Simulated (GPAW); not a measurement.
CeS:

```xyz
2
Lattice="0.0000 2.8830 2.8830 2.8830 0.0000 2.8830 2.8830 2.8830 0.0000" Properties=species:S:1:pos:R:3 pbc="T T T"
Ce    2.8830    2.8830    2.8830
S     0.0000    0.0000    0.0000
```

The cell comes from a database or a generator and needn't be the stable form of this composition.

Base run:

```yaml
Program: GPAW 26.7.0
Functional: PBE
Potentials_or_basis: GPAW PAW data sets (gpaw-data 1.2.1)
Cutoff: 600 eV
Basis: pw
k_mesh: 6 × 6 × 6
Occupations: gaussian, width 0.05 eV
Spin: no spin polarisation
Hubbard_terms: Ce f U = 8 eV
```

Its results: pressure -7.5 GPa.

The run is repeated on the same cell with these changes: spin from no spin polarisation to collinear spin, ferromagnetic start; fixed moment from none to 1 μB. What comes out?

Pressure -3.4 GPa; site moments Ce +0.73; S -0.02 μB.

Caveats: the cutoff is short for stress and forces, so pressures can be off by a GPa or more; one-centre terms of the f shell are cut off; U without spin polarisation on a metal has little footing (some runs); the magnetic or orbital state may not be the lowest (some runs); the total moment is fixed, so each spin has its own Fermi level (some runs).

Of two timed runs behind this (inputs of 2 atoms), the shorter needed 24 s of wall time and the longer 41 s, on one thread of AMD EPYC 7R43 (Zen 3) or Intel Xeon Platinum 8488C (Sapphire Rapids). The hosts were shared with other jobs.
